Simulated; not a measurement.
## ScSi₂Rh₂, a cell with some sites substituted

```yaml
crystal:
  lattice:
    - [-0.01459, 3.84916, 0.00459]
    - [3.88858, -0.01459, 0.08173]
    - [1.83610, 1.91162, -4.69126]
  atoms:
    - { symbol: Sc, position: [0.97676, 0.99419, 0.00292] }
    - { symbol: Rh, position: [0.74493, 0.22902, 0.49614] }
    - { symbol: Rh, position: [0.25567, 0.77846, 0.48741] }
    - { symbol: Si, position: [0.38883, 0.37256, 0.24138] }
    - { symbol: Si, position: [0.63951, 0.60425, 0.78076] }
```

The numbers come from plane-wave PAW DFT: r2SCAN, no spin polarisation, 500 eV, 5×5×4 (shifted by 0, 0, 0.5 steps) k points, cold occupations (width 0.0274 eV). Nothing was relaxed.

**Forces.** The largest is on Rh3: 3.40 eV/Å, components (-3.16, 0.46, -1.17). It makes 165° with the line to a nearest neighbour, Si4 at 2.21 Å, pointing away from it.
**At the Fermi level.** It is a metal, with about 2.1 states/eV a cell as the mean within 0.25 eV of the Fermi level, mostly Rh d (36 %), Sc d (31 %) and Si p (21 %).
**Stress.** The pressure is 19.8 GPa (compression positive), so with the atoms held at these fractions the cell would first expand; the forces are large, so a full relaxation may end otherwise. The principal stresses 17.2, 20.7, 21.5 GPa differ, so its shape would change too.
**Charges.** Bader charges in e: Sc +1.63, Si -0.17 to +1.18, Rh -1.35 to -1.30. In the mean Sc gives up most and Rh takes most.

Origin: a cell with some sites substituted, so it need not be a known compound. Caveats: the k mesh is coarse if the cell is a metal; atoms or cell far from equilibrium.

The run behind this (5 atoms in its input) took 95 s (wall time) on 2 threads (processor not recorded). The program was a development build.
